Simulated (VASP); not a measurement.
# CoO: DFT+U with U raised in steps, by symmetry

CoO, R-3m (no. 166), 4 atoms in the cell. PBE, DFT+U, U raised in steps; PAW potentials Co, O (PBE set).

| Symmetry (ISYM) | U at once less U in steps (meV/atom) | Gap with U at once (eV) | Time (s) |
|---|---|---|---|
| 0 | -624.3 | 1.88 | 555 |
| 2 | -624.3 | 1.88 | 308 |

Limits: One magnetic order was run, so the gaps needn't be those of the ground state; other fillings of the same shell may lie lower.

## Input of the first row

INCAR.step1:
```
SYSTEM = CoO
PREC = Accurate
ENCUT = 520
EDIFF = 1E-6
NELM = 200
ALGO = Normal
ISMEAR = 0
SIGMA = 0.05
LREAL = .FALSE.
LASPH = .TRUE.
LMAXMIX = 4
LORBIT = 11
LWAVE = .TRUE.
LCHARG = .TRUE.
GGA = PE
ISPIN = 2
MAGMOM = 3 3 0 0
ISYM = 0
AMIX = 0.2
BMIX = 1E-4
AMIX_MAG = 0.8
BMIX_MAG = 1E-4
LDAU = .TRUE.
LDAUTYPE = 2
LDAUL = 2 -1
LDAUU = 0 0
LDAUJ = 0 0
LDAUPRINT = 1
```

INCAR.step2, as INCAR.step1 but for:
```
- LDAUU = 0 0
+ LDAUU = 1 0
+ ISTART = 1
+ ICHARG = 1
```

INCAR.step3, as INCAR.step2 but for:
```
- LDAUU = 1 0
+ LDAUU = 2 0
```

INCAR.step4 to INCAR.step6 change the same tag again: LDAUU = 3 0, 4 0, 5 0.

INCAR.step7, as INCAR.step6 but for:
```
- LWAVE = .TRUE.
- LCHARG = .TRUE.
- ISTART = 1
- ICHARG = 1
+ LWAVE = .FALSE.
+ LCHARG = .FALSE.
```

KPOINTS:
```
k-points
0
Gamma
  8 8 8
```

POSCAR:
```
CoO
1.0
    1.5054695445      0.8691832468      2.4399269062
   -1.5054695445      0.8691832468      2.4399269062
   -1.5054695445     -4.3459162340      2.4399269062
Co O
2 2
Direct
    0.0000000000      0.0000000000      0.0000000000
    0.5000000000      0.0000000000      0.5000000000
    0.7500000000      0.5000000000      0.2500000000
    0.2500000000      0.5000000000      0.7500000000
```

Commands (each step's output is kept before the next begins):
```
cat potpaw_PBE.64/Co/POTCAR potpaw_PBE.64/O/POTCAR > POTCAR
cp INCAR.step1 INCAR
mpirun -np 4 vasp_std > vasp.out
cp INCAR.step2 INCAR
mpirun -np 4 vasp_std > vasp.out
cp INCAR.step3 INCAR
mpirun -np 4 vasp_std > vasp.out
cp INCAR.step4 INCAR
mpirun -np 4 vasp_std > vasp.out
cp INCAR.step5 INCAR
mpirun -np 4 vasp_std > vasp.out
cp INCAR.step6 INCAR
mpirun -np 4 vasp_std > vasp.out
rm WAVECAR CHGCAR CHG
cp INCAR.step7 INCAR
mpirun -np 4 vasp_std > vasp.out
```

Changes of the last row against the first:
```
(all steps)
- ISYM = 0
+ ISYM = 2
```

VASP 6.6.1 took 555 s on 4 cores (Intel Xeon 6975P-C (Granite Rapids)), a shared host.
